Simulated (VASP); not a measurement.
# AgNbO3 in VASP: one cell, several levels of theory

What does VASP give for AgNbO3, cubic perovskite, under +0.5 % shear in the xy plane, the cell held fixed? Runs: PBE, r2SCAN. This is a trial cell built on a prototype, not taken from a measured structure, and it needn't be the compound's ground state.

The runs shown are made with VASP 6.6.1. PAW datasets, plane waves. No spin polarisation. The prototype was imposed, so other structures may be more stable.

## (1) The cell

The cell comes from an earlier relaxation with r2SCAN in another program, then strained, with the atoms relaxed again.

It is orthorhombic, Cmmm (No. 65); a = 5.588 Å, b = 5.616 Å, c = 3.961 Å in the conventional setting, 12.43 Å³ an atom. Near Ag stand 12 O at 2.79–2.81 Å; near Nb stand 6 O at 1.98 Å; near O stand 2 Nb at 1.98 Å and 4 Ag at 2.79–2.81 Å; near O stand 2 Nb at 1.98 Å and 4 Ag at 2.80 Å.

As a file:

```xyz
5
Lattice="3.9615 0.0099 0.0000 0.0099 3.9615 0.0000 0.0000 0.0000 3.9615" Properties=species:S:1:pos:R:3 pbc="T T T"
Ag    0.0000    0.0000    0.0000
Nb    1.9857    1.9857    1.9807
O     1.9857    1.9857    0.0000
O     1.9807    0.0050    1.9807
O     0.0050    1.9807    1.9807
```

## (2) PBE

The input, INCAR:

```
ENCUT = 520.000000
SIGMA = 0.020000
EDIFF = 1.00e-07
GGA = PE
PREC = Accurate
IBRION = -1
ISIF = 2
ISMEAR = -1
NBANDS = 29
NELM = 120
NSW = 0
LASPH = .TRUE.
LCHARG = .TRUE.
LELF = .TRUE.
LWAVE = .FALSE.
LREAL = .FALSE.
```

The input, KPOINTS:

```
KPOINTS created by Atomic Simulation Environment
0
Gamma
6 6 6
0 0 0
```

The input, KPOINTS_OPT:

```
special points
4
Reciprocal
0.0000000000 0.0000000000 0.0000000000 1
0.0000000000 0.5000000000 0.0000000000 1
0.5000000000 0.5000000000 0.0000000000 1
0.5000000000 0.5000000000 0.5000000000 1
```

The input, POSCAR:

```
Ag Nb O
 1.0000000000000000
     3.9614587813000002    0.0099036470000000    0.0000000000000000
     0.0099036470000000    3.9614587813000002    0.0000000000000000
     0.0000000000000000    0.0000000000000000    3.9614587813000002
 Ag  Nb  O
   1   1   3
Cartesian
  0.0000000000000000  0.0000000000000000  0.0000000000000000
  1.9856812141500000  1.9856812141500000  1.9807293906500001
  1.9856812141500000  1.9856812141500000  0.0000000000000000
  1.9807293906500001  0.0049518235000000  1.9807293906500001
  0.0049518235000000  1.9807293906500001  1.9807293906500001
```

The run uses the recommended PBE PAW datasets (42 valence electrons a neutral cell).

The run is started by

```console
$ mpirun -np 1 vasp_std
```

Printed to the terminal (iteration lines stand in OSZICAR):

```text
POSCAR found type information on POSCAR AgNbO
 POSCAR found :  3 types and       5 ions
 LDA part: xc-table for (Slater+PW92), standard interpolation
 POSCAR, INCAR and KPOINTS ok, starting setup
 FFT: planning ... GRIDC
 FFT: planning ... GRID_SOFT
 FFT: planning ... GRID
 WAVECAR not read
 entering main loop
 Start KPOINTS_OPT (optional k-point list driver)
k-point batch [1-4\4]
```

OSZICAR:

```text
N       E                     dE             d eps       ncg     rms          rms(c)
DAV:   1     0.395822044596E+03    0.39582E+03   -0.23144E+04  3064   0.146E+03
DAV:   2    -0.147819768070E+02   -0.41060E+03   -0.39527E+03  3563   0.463E+02
DAV:   3    -0.448321848791E+02   -0.30050E+02   -0.29601E+02  4580   0.114E+02
DAV:   4    -0.459818903628E+02   -0.11497E+01   -0.11466E+01  4559   0.198E+01
DAV:   5    -0.460173297670E+02   -0.35439E-01   -0.35432E-01  4318   0.239E+00    0.194E+01
DAV:   6    -0.373961476633E+02    0.86212E+01   -0.35382E+01  4422   0.466E+01    0.793E+00
DAV:   7    -0.370635194715E+02    0.33263E+00   -0.31517E+00  4361   0.141E+01    0.438E+00
DAV:   8    -0.370430254784E+02    0.20494E-01   -0.50303E-01  4745   0.655E+00    0.129E+00
DAV:   9    -0.370233101157E+02    0.19715E-01   -0.58373E-02  4388   0.212E+00    0.564E-01
DAV:  10    -0.370214298364E+02    0.18803E-02   -0.19579E-02  4332   0.113E+00    0.118E-01
DAV:  11    -0.370212932095E+02    0.13663E-03   -0.13040E-03  4217   0.304E-01    0.481E-02
DAV:  12    -0.370212835093E+02    0.97002E-05   -0.20672E-04  4379   0.129E-01    0.230E-02
DAV:  13    -0.370212981026E+02   -0.14593E-04   -0.18316E-05  4446   0.348E-02    0.129E-02
DAV:  14    -0.370212997066E+02   -0.16040E-05   -0.48107E-06  4368   0.188E-02    0.269E-03
DAV:  15    -0.370212994947E+02    0.21187E-06   -0.46916E-07  3953   0.639E-03    0.881E-04
DAV:  16    -0.370212994756E+02    0.19098E-07   -0.30726E-08  2143   0.171E-03
   1 F= -.37021299E+02 E0= -.37021299E+02  d E =-.100124E-12
       N       E                     dE             ncg
DAV:   1     0.487538943891E+04   -0.34001E+04      232
DAV:   2     0.324173828347E+04   -0.16337E+04      268
DAV:   3     0.312409731597E+04   -0.11764E+03      358
DAV:   4     0.312040715304E+04   -0.36902E+01      312
DAV:   5     0.312022060554E+04   -0.18655E+00      327
DAV:   6     0.312021766774E+04   -0.29378E-02      328
DAV:   7     0.312021754330E+04   -0.12444E-03      338
DAV:   8     0.312021754262E+04   -0.67417E-06      320
DAV:   9     0.312021754260E+04   -0.24204E-07      204
```

The lines after F= are the extra pass for the points of KPOINTS_OPT, at fixed density; their E is not a total energy.

OUTCAR, selected sections:

```text
k-points           NKPTS =     52   k-points in BZ     NKDIM =     52   number of bands    NBANDS=     29

   NELECT =      42.0000    total number of electrons

   dimension x,y,z NGX =    30 NGY =   30 NGZ =   30
   dimension x,y,z NGXF=    60 NGYF=   60 NGZF=   60

  energy-cutoff  :      520.00
  volume of cell :       62.17
      direct lattice vectors                 reciprocal lattice vectors
     3.961458781  0.009903647  0.000000000     0.252433839 -0.000631085  0.000000000
     0.009903647  3.961458781  0.000000000    -0.000631085  0.252433839  0.000000000
     0.000000000  0.000000000  3.961458781     0.000000000  0.000000000  0.252432262

 k-points in reciprocal lattice and weights: KPOINTS created by Atomic Simulation Env
   0.00000000  0.00000000  0.00000000       0.005
   0.16666667 -0.00000000  0.00000000       0.019
   0.33333333  0.00000000  0.00000000       0.019
   0.50000000 -0.00000000  0.00000000       0.009
   0.16666667  0.16666667  0.00000000       0.009
   0.33333333  0.16666667  0.00000000       0.019
   0.50000000  0.16666667  0.00000000       0.019
  -0.33333333  0.16666667  0.00000000       0.019
[... 44 more k-points ...]

 E-fermi :   5.7795

 k-point     1 :       0.0000    0.0000    0.0000
  band No.  band energies     occupation
      1     -49.9096      2.00000
      2     -25.9883      2.00000
      3     -25.9870      2.00000
      4     -25.9856      2.00000
      5     -12.4837      2.00000
      6     -11.9281      2.00000
      7     -11.9278      2.00000
      8       2.3184      2.00000
      9       2.3205      2.00000
     10       2.3225      2.00000
     11       3.5470      2.00000
     12       3.5472      2.00000
     13       3.6238      2.00000
     14       3.6307      2.00000
     15       3.6371      2.00000
     16       3.8090      2.00000
     17       3.8196      2.00000
     18       3.8291      2.00000
     19       4.1397      2.00000
     20       4.1460      2.00000
     21       4.1534      2.00000
     22       6.8568      0.00000
     23       6.8577      0.00000
     24       6.8645      0.00000
     25       7.0560      0.00000
     26      10.5941      0.00000
     27      10.5942      0.00000
     28      17.4407      0.00000
     29      17.4460      0.00000

 k-point     2 :       0.1667   -0.0000    0.0000
  band No.  band energies     occupation
      1     -49.9089      2.00000
      2     -26.0265      2.00000
      3     -25.9857      2.00000
      4     -25.9856      2.00000
      5     -12.3841      2.00000
      6     -11.9205      2.00000
      7     -11.7439      2.00000
      8       1.7815      2.00000
      9       2.2138      2.00000
     10       2.2139      2.00000
     11       2.9866      2.00000
     12       3.0058      2.00000
     13       3.0064      2.00000
     14       3.1746      2.00000
     15       3.6249      2.00000
     16       3.6603      2.00000
     17       3.9778      2.00000
     18       3.9779      2.00000
     19       4.3628      2.00000
     20       4.3754      2.00000
     21       4.3782      2.00000
     22       6.8211      0.00000
     23       7.5389      0.00000
     24       7.5437      0.00000
     25       7.7091      0.00000
     26      10.5985      0.00000
     27      11.6674      0.00000
     28      15.5116      0.00000
     29      17.3026      0.00000

 k-point     3 :       0.3333    0.0000    0.0000
  band No.  band energies     occupation
      1     -49.9076      2.00000
      2     -26.1040      2.00000
      3     -25.9831      2.00000
      4     -25.9831      2.00000
      5     -12.2786      2.00000
      6     -11.9064      2.00000
      7     -11.2287      2.00000
      8       0.4137      2.00000
      9       2.0426      2.00000
     10       2.0428      2.00000
     11       2.2042      2.00000
     12       2.3701      2.00000
     13       2.3710      2.00000
     14       2.4909      2.00000
     15       3.7222      2.00000
     16       3.7810      2.00000
     17       3.8468      2.00000
     18       3.8468      2.00000
     19       4.8336      2.00000
     20       4.8742      2.00000
     21       4.8760      2.00000
     22       6.7384      0.00000
     23       8.7211      0.00000
     24       8.7225      0.00000
     25       9.0856      0.00000
     26      10.6062      0.00000
     27      12.7462      0.00000
     28      13.8406      0.00000
     29      17.0603      0.00000

 k-point     4 :       0.5000   -0.0000    0.0000
  band No.  band energies     occupation
      1     -49.9069      2.00000
      2     -26.1420      2.00000
      3     -25.9818      2.00000
      4     -25.9818      2.00000
      5     -12.2471      2.00000
      6     -11.8992      2.00000
      7     -10.9139      2.00000
      8      -0.3252      2.00000
      9       1.9213      2.00000
     10       2.0164      2.00000
     11       2.0165      2.00000
     12       2.0751      2.00000
     13       2.0758      2.00000
     14       2.3075      2.00000
     15       3.7541      2.00000
     16       3.8113      2.00000
     17       3.8120      2.00000
     18       3.8615      2.00000
     19       5.0032      2.00000
     20       5.0763      2.00000
     21       5.0776      2.00000
     22       6.6957      0.00000
     23       9.2847      0.00000
     24       9.2850      0.00000
     25      10.3070      0.00000
     26      10.6098      0.00000
     27      11.6134      0.00000
     28      14.1063      0.00000
     29      16.9767      0.00000

 k-point     5 :       0.1667    0.1667    0.0000
  band No.  band energies     occupation
      1     -49.9083      2.00000
      2     -26.0259      2.00000
      3     -26.0244      2.00000
      4     -25.9844      2.00000
      5     -12.2714      2.00000
      6     -11.8012      2.00000
      7     -11.6872      2.00000
      8       1.5103      2.00000
      9       1.8166      2.00000
     10       2.0994      2.00000
     11       2.2747      2.00000
     12       2.6542      2.00000
     13       3.0313      2.00000
     14       3.2585      2.00000
     15       3.5234      2.00000
     16       3.6976      2.00000
     17       3.8602      2.00000
     18       3.8949      2.00000
     19       4.2920      2.00000
     20       4.3801      2.00000
     21       4.6212      2.00000
     22       7.5037      0.00000
     23       7.5451      0.00000
     24       7.7299      0.00000
     25       8.4964      0.00000
     26      11.1333      0.00000
     27      12.2309      0.00000
     28      15.5783      0.00000
     29      15.6305      0.00000

 k-point     6 :       0.3333    0.1667    0.0000
  band No.  band energies     occupation
      1     -49.9069      2.00000
      2     -26.1025      2.00000
      3     -26.0224      2.00000
      4     -25.9818      2.00000
      5     -12.1673      2.00000
      6     -11.7428      2.00000
      7     -11.2165      2.00000
      8       0.3959      2.00000
      9       1.0806      2.00000
     10       1.8779      2.00000
     11       1.9073      2.00000
     12       2.1583      2.00000
     13       2.4845      2.00000
     14       3.0946      2.00000
     15       3.3714      2.00000
     16       3.7143      2.00000
     17       3.8326      2.00000
     18       3.9976      2.00000
     19       4.6090      2.00000
     20       4.6939      2.00000
     21       4.8625      2.00000
     22       7.4854      0.00000
     23       8.7231      0.00000
     24       8.7518      0.00000
     25       9.6335      0.00000
     26      11.2921      0.00000
     27      13.1847      0.00000
     28      14.0916      0.00000
     29      15.8029      0.00000

 k-point     7 :       0.5000    0.1667    0.0000
  band No.  band energies     occupation
      1     -49.9062      2.00000
      2     -26.1404      2.00000
      3     -26.0210      2.00000
      4     -25.9805      2.00000
      5     -12.1398      2.00000
      6     -11.7318      2.00000
      7     -10.9020      2.00000
      8      -0.3321      2.00000
      9       0.8186      2.00000
     10       1.8145      2.00000
     11       1.8452      2.00000
     12       1.9286      2.00000
     13       2.3024      2.00000
     14       3.0496      2.00000
     15       3.2380      2.00000
     16       3.6779      2.00000
     17       3.9207      2.00000
     18       4.0136      2.00000
     19       4.7773      2.00000
     20       4.8642      2.00000
     21       4.9546      2.00000
     22       7.4672      0.00000
     23       9.2936      0.00000
     24       9.4071      0.00000
     25      10.4477      0.00000
     26      11.2696      0.00000
     27      12.1973      0.00000
     28      14.5083      0.00000
     29      15.9312      0.00000

[... the tables of k-points 8 to 52 left out ...]

  Total        1.6812696      1.6812696      1.6817390     -0.1083499      0.0000000      0.0000000
  in kB       43.3296552     43.3296552     43.3417524     -2.7923921      0.0000000      0.0000000
  external PRESSURE =      43.3336876 kB  Pullay stress =       0.0000000 kB

 POSITION                                       TOTAL-FORCE (eV/Angst)
 -----------------------------------------------------------------------------------
      0.00000      0.00000      0.00000        -0.000000      0.000000      0.000000
      1.98568      1.98568      1.98073         0.000000      0.000000      0.000000
      1.98568      1.98568      0.00000         0.000000      0.000000      0.000000
      1.98073      0.00495      1.98073        -0.000000      0.000000      0.000000
      0.00495      1.98073      1.98073        -0.000000      0.000000      0.000000
 -----------------------------------------------------------------------------------
    total drift:                                0.000000      0.000000     -0.000000

  FREE ENERGIE OF THE ION-ELECTRON SYSTEM (eV)
  ---------------------------------------------------
  free  energy   TOTEN  =       -37.0212994756 eV

  energy  without entropy=      -37.0212994756  energy(sigma->0) =      -37.02129948
```

The levels at the points of KPOINTS_OPT are read from vasprun.xml.

Levels at the named points, in eV from the top of band v (v: the last filled band by count, c: the next):

| point | v−1 | v | c | c+1 |
| --- | --- | --- | --- | --- |
| Γ | -1.12 | -1.11 | 1.59 | 1.59 |
| X | -0.19 | -0.19 | 1.43 | 4.02 |
| M | -0.60 | 0.00 | 4.05 | 4.07 |
| R | -0.34 | -0.34 | 3.48 | 5.18 |

The PBE gap is 1.43 eV and indirect (M to (0.00, 0.00, 0.50)), with 1.61 eV as the least direct one. The pressure is 4.33 GPa; the forces vanish within 0.01 eV/Å.

Axes a, b and c in the maps are those of this run's conventional cell (a, b, c = 5.588, 5.616, 3.961 Å).

Density in a lattice plane of the grid's cell (edges 5.59 and 3.96 Å, at 0.000 of the third edge), which holds Ag and Nb and O.

Ten even steps from '0' (0.04 e/Å³) to '9' (8.12 e/Å³):
```
764200000135753100000246
332100000012321000000123
110000000001110000000001
000000000001110000000000
000000000123432100000000
000000000246764200000000
000000000258985200000000
000000000246764200000000
000000000123432100000000
000000000001110000000000
110000000001110000000001
332100000012321000000123
764200000135753100000246
985200000148984100000258
```
Columns run along the first of these edges and rows up along the second, over one cell in 24 and 14 even steps from the bottom left corner. Atoms in the plane (fractional): Ag at (0.00, 0.00), Nb at (0.50, 0.50), O at (0.50, 0.00).

ELF in the same plane.

Ten even steps from ' ' (0.00) to '@' (0.82):
```
      ::::..  ::**@@@@%%##%%@@@@**::  ..::::    
  ..::::::..  ..==##@@@@@@@@@@##==..  ..::::::..
::::::::..      ..--==++++++==--..      ..::::::
::::....          ..--==++==--..          ....::
                ..==##%%%%%%##==..              
              ..--**%%%%%%%%%%**--..            
              ..--##%%%%%%%%%%##--..            
              ..--**%%%%%%%%%%**--..            
                ..==##%%%%%%##==..              
::::....          ..--==++==--..          ....::
::::::::..      ..--==++++++==--..      ..::::::
  ..::::::..  ..==##@@@@@@@@@@##==..  ..::::::..
      ::::..  ::**@@@@%%##%%@@@@**::  ..::::    
      ..::..  ::**@@@@**--**@@@@**::  ..::..    
```
Columns run along the first of these edges and rows up along the second, over one cell in 24 and 14 even steps from the bottom left corner. Atoms in the plane (fractional): Ag at (0.00, 0.00), Nb at (0.50, 0.50), O at (0.50, 0.00).

Both are smooth fields of the valence electrons: close to the nuclei they are not physical.

Outside the cores ELF peaks at 0.83 in the shell around O, 0.6 Å from O.

[end of part 1 of 2]
